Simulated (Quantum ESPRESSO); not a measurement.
# BP (F-43m): modes at Γ and the response to a field, part 2 of 4

Which modes does BP (F-43m) have at the zone centre?

Quantum ESPRESSO 7.5; DFT LDA, scalar-relativistic, plane waves, PseudoDojo norm-conserving pseudopotentials.

So far. Step 2 (A first look): A gap of 1.3 eV opens on this mesh, so the crystal is taken as an insulator; the start stands at -5.4 GPa. Step 4 (Ground state): The cell stands at -0.01 GPa, close enough for phonons.

## (5) Linear response at Γ

At q = 0 one unit cell holds all displacements; symmetry groups them into irreducible representations that are solved one by one. The response to a field gives ε∞ and the Born charges, which polar modes need.

ph.in reads:

```
phonons
&INPUTPH
  prefix = 'x'
  outdir = './tmp'
  fildyn = 'g.dyn'
  tr2_ph = 1.0d-18
  epsil  = .true.
/
0.000000000000 0.000000000000 0.000000000000
```

Command:

```console
$ OMP_NUM_THREADS=1 mpirun -n 4 ph.x -nk 4 -in ph.in > ph.out
```

The log of the run:

```text
[banners, grids, parts of the stress and lines that vanish by symmetry left out]
[banner, memory and clock lines left out]
Program PHONON v.7.5

     ./tmp/x.save/

     IMPORTANT: XC functional enforced from input :
     Exchange-correlation= PW
                           (   1   4   0   0   0   0   0)
     Any further DFT definition will be discarded
     Please, verify this is what you really want

     G-vector sticks info

     Reading collected, re-writing distributed wavefunctions in ./tmp/

     Number and degeneracy of irreps per q-point
       N         xq(1)         xq(2)         xq(3)   N irreps
       1   0.000000000   0.000000000   0.000000000       2
        3   3

     Calculation of q =    0.0000000   0.0000000   0.0000000

     phonons

     bravais-lattice index     =            0
     lattice parameter (alat)  =       5.9958  a.u.
     unit-cell volume          =     152.4179 (a.u.)^3
     number of atoms/cell      =            2
     number of atomic types    =            2
     kinetic-energy cut-off    =      84.0000  Ry
     charge density cut-off    =     336.0000  Ry
     convergence threshold     =      1.0E-18
     beta                      =       0.7000
     number of iterations used =            4
     Exchange-correlation= PW
                           (   1   4   0   0   0   0   0)

     celldm(1)=    5.99584  celldm(2)=    0.00000  celldm(3)=    0.00000
     celldm(4)=    0.00000  celldm(5)=    0.00000  celldm(6)=    0.00000

     crystal axes: (cart. coord. in units of alat)
               a(1) = ( -0.7071  0.0000  0.7071 )
               a(2) = (  0.0000  0.7071  0.7071 )
               a(3) = ( -0.7071  0.7071  0.0000 )

     reciprocal axes: (cart. coord. in units 2 pi/alat)
               b(1) = ( -0.7071 -0.7071  0.7071 )
               b(2) = (  0.7071  0.7071  0.7071 )
               b(3) = ( -0.7071  0.7071 -0.7071 )

     Atoms inside the unit cell:

     Cartesian axes

     site n.  atom      mass           positions (alat units)
        1  B      10.8100   tau(    1) = (    0.00000    0.00000    0.00000  )
        2  P      30.9738   tau(    2) = (   -0.35355    0.35355    0.35355  )

     Computing dynamical matrix for
                    q = (   0.0000000   0.0000000   0.0000000 )

     25 Sym.Ops. (with q -> -q+G )

     G cutoff =  305.9710  (  15905 G-vectors)     FFT grid: ( 36, 36, 36)
     number of k points=    72
                       cart. coord. in units 2pi/alat
        k(    1) = (   0.0000000   0.0000000   0.0000000), wk =   0.0011574
        k(    2) = (  -0.0589256   0.0589256  -0.0589256), wk =   0.0092593
        k(    3) = (  -0.1178511   0.1178511  -0.1178511), wk =   0.0092593
        [... further k-points left out ...]

     PseudoPot. # 1 for B  read from file:
     ./pseudo/B.upf
     Pseudo is Norm-conserving + core correction, Zval =  3.0
     Using radial grid of 1498 points,  4 beta functions with:
                l(1) =   0
                l(2) =   0
                l(3) =   1
                l(4) =   1

     PseudoPot. # 2 for P  read from file:
     ./pseudo/P.upf
     Pseudo is Norm-conserving + core correction, Zval =  5.0
     Using radial grid of 1298 points,  6 beta functions with:
                l(1) =   0
                l(2) =   0
                l(3) =   1
                l(4) =   1
                l(5) =   2
                l(6) =   2

     Mode symmetry, T_d (-43m)  point group:

     Electric field:
     Dielectric constant
     Born effective charges as d Force / d E

     Atomic displacements:
     There are    2 irreducible representations

     Representation     1      3 modes -  To be done

     Representation     2      3 modes -  To be done

     Alpha used in Ewald sum =   2.8000

     Electric Fields Calculation

      iter #   1   av.it.:   6.8
      thresh= 1.000E-02 alpha_mix =  0.700 |ddv_scf|^2 =  1.155E-07

      iter #   2   av.it.:  11.7
      thresh= 3.399E-05 alpha_mix =  0.700 |ddv_scf|^2 =  2.127E-09

      iter #   3   av.it.:  11.8
      thresh= 4.612E-06 alpha_mix =  0.700 |ddv_scf|^2 =  4.839E-11

      iter #   4   av.it.:  12.0
      thresh= 6.957E-07 alpha_mix =  0.700 |ddv_scf|^2 =  2.365E-13

      iter #   5   av.it.:  11.3
      thresh= 4.864E-08 alpha_mix =  0.700 |ddv_scf|^2 =  1.157E-14

      iter #   6   av.it.:  11.4
      thresh= 1.076E-08 alpha_mix =  0.700 |ddv_scf|^2 =  4.655E-17

      iter #   7   av.it.:  11.6
      thresh= 6.823E-10 alpha_mix =  0.700 |ddv_scf|^2 =  1.034E-18

      iter #   8   av.it.:  11.7
      thresh= 1.017E-10 alpha_mix =  0.700 |ddv_scf|^2 =  2.951E-21

     End of electric fields calculation

          Dielectric constant in cartesian axis

          (       9.159297068      -0.000000000       0.000000000 )
          (      -0.000000000       9.159297068       0.000000000 )
          (      -0.000000000       0.000000000       9.159297068 )

          Effective charges (d Force / dE) in cartesian axis without acoustic sum rule applied (asr)

           atom    1  B     Mean Z*:       -0.64515
      Ex  (       -0.64515       -0.00000       -0.00000 )
      Ey  (       -0.00000       -0.64515        0.00000 )
      Ez  (       -0.00000        0.00000       -0.64515 )
           atom    2  P     Mean Z*:        0.64151
      Ex  (        0.64151       -0.00000       -0.00000 )
      Ey  (       -0.00000        0.64151        0.00000 )
      Ez  (       -0.00000        0.00000        0.64151 )

          Effective charges Sum: Mean:       -0.00364
             -0.00364       -0.00000       -0.00000
             -0.00000       -0.00364        0.00000
             -0.00000        0.00000       -0.00364

          Effective charges (d Force / dE) in cartesian axis with asr applied:
           atom    1  B     Mean Z*:       -0.64333
      E*x (       -0.64333       -0.00000        0.00000 )
      E*y (        0.00000       -0.64333        0.00000 )
      E*z (        0.00000       -0.00000       -0.64333 )
           atom    2  P     Mean Z*:        0.64333
      E*x (        0.64333        0.00000       -0.00000 )
      E*y (       -0.00000        0.64333       -0.00000 )
      E*z (       -0.00000        0.00000        0.64333 )

     Representation #   1 modes #   1   2   3

     Self-consistent Calculation

      iter #   1   av.it.:   6.7
      thresh= 1.000E-02 alpha_mix =  0.700 |ddv_scf|^2 =  4.138E-08

      iter #   2   av.it.:  11.8
      thresh= 2.034E-05 alpha_mix =  0.700 |ddv_scf|^2 =  9.421E-10

      iter #   3   av.it.:  11.8
      thresh= 3.069E-06 alpha_mix =  0.700 |ddv_scf|^2 =  6.042E-11

      iter #   4   av.it.:  11.5
      thresh= 7.773E-07 alpha_mix =  0.700 |ddv_scf|^2 =  1.533E-13

      iter #   5   av.it.:  11.6
      thresh= 3.915E-08 alpha_mix =  0.700 |ddv_scf|^2 =  5.701E-15

      iter #   6   av.it.:  12.0
      thresh= 7.550E-09 alpha_mix =  0.700 |ddv_scf|^2 =  1.402E-17

      iter #   7   av.it.:  11.9
      thresh= 3.745E-10 alpha_mix =  0.700 |ddv_scf|^2 =  5.870E-19

     End of self-consistent calculation

     Convergence has been achieved

     Representation #   2 modes #   4   5   6

     Self-consistent Calculation

      iter #   1   av.it.:   7.0
      thresh= 1.000E-02 alpha_mix =  0.700 |ddv_scf|^2 =  4.173E-08

      iter #   2   av.it.:  12.1
      thresh= 2.043E-05 alpha_mix =  0.700 |ddv_scf|^2 =  1.650E-10

      iter #   3   av.it.:  12.1
      thresh= 1.285E-06 alpha_mix =  0.700 |ddv_scf|^2 =  1.002E-11

      iter #   4   av.it.:  12.1
      thresh= 3.165E-07 alpha_mix =  0.700 |ddv_scf|^2 =  6.760E-14

      iter #   5   av.it.:  12.1
      thresh= 2.600E-08 alpha_mix =  0.700 |ddv_scf|^2 =  1.670E-15

      iter #   6   av.it.:  12.2
      thresh= 4.087E-09 alpha_mix =  0.700 |ddv_scf|^2 =  7.052E-18

      iter #   7   av.it.:  11.9
      thresh= 2.656E-10 alpha_mix =  0.700 |ddv_scf|^2 =  2.753E-19

     End of self-consistent calculation

     Convergence has been achieved

     Number of q in the star =    1
     List of q in the star:
          1   0.000000000   0.000000000   0.000000000

          Dielectric constant in cartesian axis

          (       9.159297068      -0.000000000       0.000000000 )
          (      -0.000000000       9.159297068       0.000000000 )
          (      -0.000000000       0.000000000       9.159297068 )

          Effective charges (d Force / dE) in cartesian axis without acoustic sum rule applied (asr)

           atom    1  B     Mean Z*:       -0.64515
      Ex  (       -0.64515       -0.00000       -0.00000 )
      Ey  (       -0.00000       -0.64515        0.00000 )
      Ez  (       -0.00000        0.00000       -0.64515 )
           atom    2  P     Mean Z*:        0.64151
      Ex  (        0.64151       -0.00000       -0.00000 )
      Ey  (       -0.00000        0.64151        0.00000 )
      Ez  (       -0.00000        0.00000        0.64151 )

          Effective charges Sum: Mean:       -0.00364
             -0.00364       -0.00000       -0.00000
             -0.00000       -0.00364        0.00000
             -0.00000        0.00000       -0.00364

          Effective charges (d Force / dE) in cartesian axis with asr applied:
           atom    1  B     Mean Z*:       -0.64333
      E*x (       -0.64333       -0.00000        0.00000 )
      E*y (        0.00000       -0.64333        0.00000 )
      E*z (        0.00000       -0.00000       -0.64333 )
           atom    2  P     Mean Z*:        0.64333
      E*x (        0.64333        0.00000       -0.00000 )
      E*y (       -0.00000        0.64333       -0.00000 )
      E*z (       -0.00000        0.00000        0.64333 )

     Diagonalizing the dynamical matrix

     q = (    0.000000000   0.000000000   0.000000000 )

 **************************************************************************
     freq (    1) =      -0.015878 [THz] =      -0.529625 [cm-1]
     freq (    2) =      -0.015878 [THz] =      -0.529625 [cm-1]
     freq (    3) =      -0.015878 [THz] =      -0.529625 [cm-1]
     freq (    4) =      24.617863 [THz] =     821.163523 [cm-1]
     freq (    5) =      24.617863 [THz] =     821.163523 [cm-1]
     freq (    6) =      24.617863 [THz] =     821.163523 [cm-1]
 **************************************************************************

     Mode symmetry, T_d (-43m)  point group:

     freq (   1-   3) =         -0.5  [cm-1]   --> T_2  G_15 P_4   I+R
     freq (   4-   6) =        821.2  [cm-1]   --> T_2  G_15 P_4   I+R
```

It took 66 s on 4 MPI ranks of Arm Neoverse V1, shared host.

Read from the output:

| Property | Result |
| --- | --- |
| miss of the charge sum rule | 0.003640 e |
| largest acoustic frequency at the zone centre before the sum rule | -0.53 cm⁻¹ |
| highest optical zone-centre mode (no LO-TO term) | 821.2 cm⁻¹ |
| lowest optical zone-centre mode | 821.2 cm⁻¹ |
| mean high-frequency dielectric constant | 9.159 |
| largest Born charge in size (third of the trace) | 0.6452 e |

Born charge (rows field, columns displacement), before the sum rule (e), principal values of the symmetric part by kind of site:

```
atom  atoms with these values      low   middle     high     mean
  B1                        1  -0.6452  -0.6452  -0.6452  -0.6452
  P2                        1   0.6415   0.6415   0.6415   0.6415
```

In full for B1:

```
-0.6452  0.0000  0.0000
 0.0000 -0.6452  0.0000
 0.0000  0.0000 -0.6452
```

High-frequency dielectric tensor:

```
9.16 0.00 0.00
0.00 9.16 0.00
0.00 0.00 9.16
```

The acoustic modes at Γ come out as far as 0.5 cm⁻¹ from zero, where they should vanish, a small numerical error; the Born charges miss their sum rule by 0.0036 e, which is good.

## (6) Modes with the sum rule

A rigid shift of the crystal must cost nothing, but grids and finite bases break this; the acoustic sum rule is imposed before the matrix is diagonalised again. With Born charges the intensities follow, and the static dielectric tensor.

dynmat.in reads:

```
&INPUT
  fildyn = 'g.dyn'
  asr    = 'simple'
  fileig = 'dynmat.eig'
  lperm  = .true.
/
```

Command:

```console
$ dynmat.x -in dynmat.in > dynmat.out
```

The log of the run:

```text
[banner, memory and clock lines left out]
Program DYNMAT v.7.5

     Reading Dynamical Matrix from file g.dyn
     ...Force constants read
     ...epsilon and Z* read
     A direction for q was not specified:TO-LO splitting will be absent

     Polarizability (A^3 units)
     multiply by 0.268834 for Clausius-Mossotti correction
        14.665007   -0.000000   -0.000000
        -0.000000   14.665007    0.000000
         0.000000    0.000000   14.665007

     IR activities are in (D/A)^2/amu units

# mode   [cm-1]    [THz]      IR
    1     -0.00   -0.0000    0.0000
    2      0.00    0.0000    0.0000
    3      0.00    0.0000    0.0000
    4    821.16   24.6179    1.1916
    5    821.16   24.6179    1.1916
    6    821.16   24.6179    1.1916

Electronic dielectric permittivity tensor (relative, adimensional)
         9.159297   -0.000000   -0.000000
        -0.000000    9.159297    0.000000
         0.000000    0.000000    9.159297

 ... with zone-center polar mode contributions
         9.326166    0.000000    0.000000
         0.000000    9.326166    0.000000
         0.000000    0.000000    9.326166
```

Elapsed: 0.45 s, on 1 thread.

This step gave:

```yaml
mean_static_dielectric_constant: 9.326
```

Unit eigenvectors of the mass-weighted matrix after the sum rule; no LO-TO term. The modes at Γ (shares of kinetic energy by element, %):

```
mode  frequency (cm⁻¹)  symmetry  B %  P %
   1               0.0  acoustic   26   74
   2               0.0  acoustic   26   74
   3               0.0  acoustic   26   74
   4             821.2        T2   74   26
   5             821.2        T2   74   26
   6             821.2        T2   74   26
```

Displacements in mode 6 (821.2 cm⁻¹), the largest set to 1:
```
B1   0.00  1.00  0.00
P2   0.00 -0.35  0.00
```

Degenerate modes summed, no LO-TO term. Infrared lines, with heights relative to the strongest:

```
position (cm⁻¹)  lines merged  label  IR intensity, relative
            821             3     T2                     100
```

Static dielectric tensor (ions relaxed, fixed cell):

```
9.33 0.00 0.00
0.00 9.33 0.00
0.00 0.00 9.33
```

The rule moves no optical mode by more than 0.1 cm⁻¹.

## (7) The LO-TO splitting (1 0 0)

A longitudinal polar mode sets up a macroscopic field that stiffens it; the term hangs on the direction from which q goes to zero.

dynmat.in reads:

```
&INPUT
  fildyn = 'g.dyn'
  asr    = 'simple'
  fileig = 'dynmat.eig'
  q(1)   = 1.0
  q(2)   = 0.0
  q(3)   = 0.0
/
```

Command:

```console
$ dynmat.x -in dynmat.in > dynmat.out
```

The log of the run:

```text
[banner, memory and clock lines left out]
Program DYNMAT v.7.5

     Reading Dynamical Matrix from file g.dyn
     ...Force constants read
     ...epsilon and Z* read

     Polarizability (A^3 units)
     multiply by 0.268834 for Clausius-Mossotti correction
        14.665007   -0.000000   -0.000000
        -0.000000   14.665007    0.000000
         0.000000    0.000000   14.665007

     IR activities are in (D/A)^2/amu units

# mode   [cm-1]    [THz]      IR
    1     -0.00   -0.0000    0.0000
    2     -0.00   -0.0000    0.0000
    3      0.00    0.0000    0.0000
    4    821.16   24.6179    1.1916
    5    821.16   24.6179    1.1916
    6    828.61   24.8411    1.1916
```

Elapsed: 0.45 s, on 1 thread.

Numbers from this step:

| Quantity | Value |
| --- | --- |
| highest mode moved by the LO-TO term | 828.6 cm⁻¹ |

Zone-centre frequencies as printed; negative means imaginary. Modes:

```
mode  frequency (cm⁻¹)
   1                 0
   2                 0
   3                 0
   4             821.2
   5             821.2
   6             828.6
```

The field moves one mode, from 821 to 829 cm⁻¹; the others stay.

## (8) Ground state, volume × 0.94

Bonds stiffen under compression, so frequencies follow the volume; the atoms are not relaxed anew.

scf.in reads:

```
&CONTROL
  calculation = 'scf'
  prefix      = 'x'
  outdir      = './tmp'
  pseudo_dir  = './pseudo'
  tprnfor     = .true.
  tstress     = .true.
/
&SYSTEM
  ibrav       = 0
  nat         = 2
  ntyp        = 2
  ecutwfc     = 84.0
  occupations = 'fixed'
  nbnd        = 6
/
&ELECTRONS
  conv_thr         = 1.0d-12
  mixing_beta      = 0.7
  electron_maxstep = 100
/
ATOMIC_SPECIES
 B      10.8100  B.upf
 P      30.9738  P.upf
CELL_PARAMETERS angstrom
    -2.197754021    0.000000000    2.197754021
     0.000000000    2.197754021    2.197754021
    -2.197754021    2.197754021    0.000000000
ATOMIC_POSITIONS crystal
 B      0.000000000   0.000000000   0.000000000
 P      0.250000000   0.250000000   0.250000000
K_POINTS automatic
 12 12 12 0 0 0
```

Command:

```console
$ OMP_NUM_THREADS=1 mpirun -n 4 pw.x -nk 4 -in scf.in > scf.out
```

The log of the run:

```text
[banners, grids, parts of the stress and lines that vanish by symmetry left out]
[banner, memory and clock lines left out]
Program PWSCF v.7.5

[...]
kinetic-energy cutoff     =      84.0000  Ry
     charge density cutoff     =     336.0000  Ry
     scf convergence threshold =      1.0E-12
[...]
Exchange-correlation= SLA  PW   NOGX NOGC
                           (   1   4   0   0   0   0   0)
[...]
24 Sym. Ops. (no inversion) found
[...]
number of k points=    72
[...]
End of self-consistent calculation
[...]
highest occupied, lowest unoccupied level (ev):    10.3546   11.4349
!    total energy              =     -19.88854771 Ry
[...]
convergence has been achieved in  11 iterations
[...]
atom    1 type  1   force =     0.00000000   -0.00000000   -0.00000000
     atom    2 type  2   force =     0.00000000   -0.00000000   -0.00000000
     Total force =     0.000000     Total SCF correction =     0.000000
[...]
total   stress  (Ry/bohr**3)                   (kbar)     P=      121.19
[...]
XML data file, charge density, pseudopotentials, collected wavefunctions
```

Run time: 6.3 s. Hardware: 4 MPI ranks.

This step gave:

```
volume per atom   : 10.62 Å³
pressure          : 12.12 GPa
gap on the k-mesh : 1.080 eV
```

[end of part 2 of 4]

[Host names and launcher messages were left out of these logs when they were recorded.]

[Logs are printed without paths, hosts, clocks, repeated set-up lines and the standing remarks that a program may print on its own settings, such as how far it seeks lower states.]

[Hosts, paths, dates, database ids (printed as entryN), source tags and the programs' standing remarks are cut or masked in the printed files.]
